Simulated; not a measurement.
# A plane-wave run on BaTe

input.yaml

```yaml
crystal:
  lattice:
    - [-3.38832245, 6.80881227, 3.44282507]
    - [3.36594985, 0.00280023, 3.41485099]
    - [3.34381043, 3.36967979, 0.02493965]
  atoms:
    - { symbol: Ba, position: [0.00582, 0.011825, 0.98744] }
    - { symbol: Ba, position: [0.497862, 0.488951, 0.997282] }
    - { symbol: Te, position: [0.247749, 0.749935, 0.490544] }
    - { symbol: Te, position: [0.758574, 0.269222, 0.500493] }
kpoints:
  mp_grid: { grid: [3, 5, 5], shift: [0.5, 0.0, 0.5] }
magnetization:
  spin_polarized: false
scf:
  occupations: { method: cold, width: 0.2512 }
  lower_state_search: "off"
  max_iter: 200
hamiltonian:
  pseudopotentials: { kind: paw }
  xc: r2scan
basis:
  ecutwfc: 500
  fft_grid_basis: typed
output:
  forces: true
  stress: true
  eigenvalues: true
  bader: true
  populations: true
  elf: true
  write_potential: true
  volumetric_format: npy
  dos:
    e_range: [-12, 8]
    de: 0.05
    projected: { site_lists: { Ba: [Ba], Te: [Te] } }
checkpoint:
  read: saved_state
```

The saved state is an earlier solution for the same cell, perhaps on another mesh. 

Parts of the output:

```
SCF iter   1: F=—  Δρ=4.29e-4  dr2=2.14e-4  dr2_τ=1.51e-4
SCF iter   2: F=—  S|Δr|=  4.36e-10  Δρ=2.35e-4  dr2=7.18e-5  dr2_τ=2.34e-5
SCF iter   3: F=—  S|Δr|=   1.99e-9  Δρ=2.98e-5  dr2=1.59e-6  dr2_τ=1.07e-7
SCF iter   4: F=—  S|Δr|=  5.60e-10  Δρ=1.02e-5  dr2=1.77e-7  dr2_τ=1.47e-8
SCF iter   5: F=-25926.6903 eV  S|Δr|=  1.87e-10  Δρ=2.74e-6  dr2=3.30e-8  dr2_τ=8.83e-10
Free energy (F): -25926.6903 eV
F+E_penalty+E_count: -25926.6903 eV  (lagrangian_ev)
Harris-Foulkes:  -25926.6903 eV  (|F-HF|=2.29e-8)
Internal energy: -25926.6903 eV  (E = F + TS)
E sigma→0 (E₀):  -25926.6903 eV
Fermi energy:    8.3758 eV
--- Stress (GPa, compression-positive) ---
        6.0120       0.0512      -0.0728
        0.0512       5.1834      -0.1588
       -0.0728      -0.1588       4.6035
  P = ⅓ Tr σ = 5.2663 GPa (52.663 kbar)
```

Origin: a known structure type with other elements, at an estimated volume, so it need not be a known compound. Caveats: wide smearing.

Cost: the run behind this (4 atoms in its input) took 50 s (wall time) on one thread (processor not recorded). The program was a development build.
